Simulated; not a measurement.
Method: DFT PBE, scalar-relativistic, plane waves, PAW. All cells share a 420 eV cutoff and Γ-centred k meshes spaced about 0.3 Å⁻¹ or finer (0.25 for metals, 2π included). No spin polarisation.

These are static total energies at zero pressure.

Two relaxed structures of Na₂GaCl₃:

A.

```yaml
crystal:
  lattice:
    - [5.18823, 0.00000, 0.00000]
    - [0.00000, 5.18823, 0.00000]
    - [0.00000, 0.00000, 9.58325]
  atoms:
    - { symbol: Na, position: [0.00000, 0.50000, 0.17882] }
    - { symbol: Na, position: [0.50000, 0.00000, 0.17882] }
    - { symbol: Ga, position: [0.00000, 0.00000, 0.67367] }
    - { symbol: Cl, position: [0.00000, 0.00000, 0.91231] }
    - { symbol: Cl, position: [0.00000, 0.00000, 0.29636] }
    - { symbol: Cl, position: [0.50000, 0.50000, 0.11304] }
```

B.

```yaml
crystal:
  lattice:
    - [3.96648, 2.29005, 3.98352]
    - [-3.96648, 2.29005, 3.98352]
    - [0.00000, -4.58010, 3.98352]
  atoms:
    - { symbol: Na, position: [0.72204, 0.72204, 0.72204] }
    - { symbol: Na, position: [0.27796, 0.27796, 0.27796] }
    - { symbol: Ga, position: [0.00000, 0.00000, 0.00000] }
    - { symbol: Cl, position: [0.00000, 0.50000, 0.00000] }
    - { symbol: Cl, position: [0.50000, 0.00000, 0.00000] }
    - { symbol: Cl, position: [0.00000, 0.00000, 0.50000] }
```

**Question.** Which would you expect to be lower, and how large is the difference?

**Answer.** A is lower, by 36 meV/atom. A has space group P4mm (No. 99), 43.0 Å³/atom and a gap of 2.76 eV on its mesh; B has space group R-3m (No. 166), 36.2 Å³/atom and a gap of 2.13 eV. Counting Cl atoms around Ga and Na (those within 1.25 times the shortest such distance or 1.15 times the sum of covalent radii; the shortest distance is added where it is long for a bond), A has Na 4, Ga 1 and B has Na 3, Ga 6 from 3.0 Å. Both come from trial cells of a structure search, whose lowest cell (Immm, 25.0 Å³/atom) lies 155 meV/atom below the lower of the two.

Weakly bound directions are ill-defined at this level, which has no dispersion term (P4mm), and this can change margins and order among such cells. Kohn–Sham gaps at this level usually fall short of measured ones. With atoms moved at random, A (by 155 meV/atom) fell into a lower structure. B had no clear such test and can be a saddle point. Some structure types and database cells were kept out of the candidates from the start, so a known form may be missing.

Cost: 3 of the runs behind this (PBE cell relaxation; inputs of 6 atoms) took 26 s to 2.5 min of wall time each, on one thread of Arm Neoverse V1. Launch command: `dft run input.yaml --threads 1 --pin off --max-ram 2560MiB --backend cpu --events-out ev --progress --plain --runs-dir out`. The hosts were shared, so the times are rough. The program was a development build.
